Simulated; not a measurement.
## Zn₂SnO₃: from a coarse screen to converged energies

The calculation used DFT PBE, scalar-relativistic, plane waves, PAW. Each cell gets a short relaxation within its symmetry: 420 eV, a coarse mesh through Γ, smearing of 0.15 eV, at most 16 steps to 0.08 eV/Å and 0.8 GPa. No spin polarisation. Energies are free energies per atom, good to about 0.1 eV/atom between metallic cells, end volumes are rough, and groups of ends are read at 0.1 Å.

The best distinct ends for Zn₂SnO₃, in the order of the screen (coordination counts O atoms around Sn and Zn (those within 1.25 times the shortest such distance or 1.15 times the sum of covalent radii; the shortest distance is added where it is long for a bond; a slash parts the counts of unlike sites)):

```tsv
cell	form	sites	coordination	k mesh	V (Å³/atom)	ΔF (meV/atom)
1	Cmc2_1	Zn 8b; Sn 4a; O 8b, 4a	Zn 4, Sn 3	3×3×3	14.2	0
2	I-4m2	Zn 4e; Sn 2a; O 2c, 4f	Zn 4, Sn 4	5×5×5	14.4	51
3	P-3	Zn 1b, 2d, 1a; Sn 2d; O 6g	Zn 3/6/6 from 2.4 Å, Sn 3	3×3×2	13.9	148
```

Each was then relaxed again at the same cutoff on a converged mesh (about 0.25 Å⁻¹ or finer for metals, 0.3 Å⁻¹ for insulators) with narrower smearing and tight tolerances.

Question: Does the order hold, and how far do the energies move?

Answer: The order holds; relative to cell 1, the largest shift is 1 meV/atom, for cell 2.

```csv
cell,k mesh,smearing (eV),V (Å³/atom),ΔE (meV/atom),shift from the screen (meV/atom),gap on mesh (eV)
1,6×6×6,0.02,14.2,0,0,1.42
2,12×12×12,0.10,14.5,52,1,0.00
3,6×6×6,0.02,13.9,147,-1,0.80
```

Energies count from cell 1; meshes are those of each computed cell. The screen's values are free energies at wide smearing, which favour metallic cells; the refined ones are extrapolated to zero smearing.

Kohn–Sham gaps at this level usually fall short of measured ones. The zero gap of I-4m2 may come from the functional, which often closes small gaps. Some types were kept out of the candidates beforehand, so the set may lack a known form.

Timing: 6 of the runs behind this (PBE cell relaxation; inputs of 6 to 12 atoms) needed 34 s to 7.5 min of wall time each (median 2.4 min), on one thread of Intel Xeon at 2.7 GHz. Launch command: `dft run input.yaml --threads 1 --pin off --max-ram 2560MiB --backend cpu --events-out ev --progress --plain --runs-dir out`. The hosts were shared, and the program was a development build.
